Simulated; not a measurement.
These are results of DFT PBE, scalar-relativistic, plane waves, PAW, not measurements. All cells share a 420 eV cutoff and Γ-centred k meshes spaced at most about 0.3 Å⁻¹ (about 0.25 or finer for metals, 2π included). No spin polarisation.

Temperature and zero-point effects are left out.

Question: Order these relaxed structures of Zr2GeW2 by energy, lowest first, with the energy over the lowest of them.
A.

```
CELL_PARAMETERS angstrom
-2.15324 2.15324 5.89740
2.15324 -2.15324 5.89740
2.15324 2.15324 -5.89740
ATOMIC_POSITIONS crystal
Zr 0.75000 0.25000 0.50000
Zr 0.25000 0.75000 0.50000
Ge 0.00000 0.00000 0.00000
W 0.40096 0.40096 0.00000
W 0.59904 0.59904 0.00000
```

B.

```
CELL_PARAMETERS angstrom
6.65029 0.00000 0.00000
0.00000 6.65029 0.00000
0.00000 0.00000 4.43703
ATOMIC_POSITIONS crystal
Zr 0.82623 0.67377 0.50000
Zr 0.32623 0.82623 0.50000
Zr 0.17377 0.32623 0.50000
Zr 0.67377 0.17377 0.50000
Ge 0.50000 0.50000 0.00000
Ge 0.00000 0.00000 0.00000
W 0.13198 0.63199 0.00000
W 0.63199 0.86801 0.00000
W 0.36801 0.13198 0.00000
W 0.86801 0.36801 0.00000
```

Answer: B (0 meV/atom), A (916 meV/atom). Forms: B P4/mbm; A I4/mmm. Counting W or Zr atoms around Ge (for each partner element, those within 1.25 times its shortest distance or 1.15 times the sum of covalent radii, where it is the nearest in units of that sum or under 1.3; a plus sign parts groups by distance over the sum of covalent radii): B has Ge 4+8; A has Ge 16. Both come from invented guesses. Even the lowest of the cells shown lies +0.17 eV/atom against the elements.

These runs have no spin–orbit coupling, which can matter for W. Cells relaxed within their symmetry can be saddle points. Some types were kept out of the candidates beforehand, so the set may lack a known form.
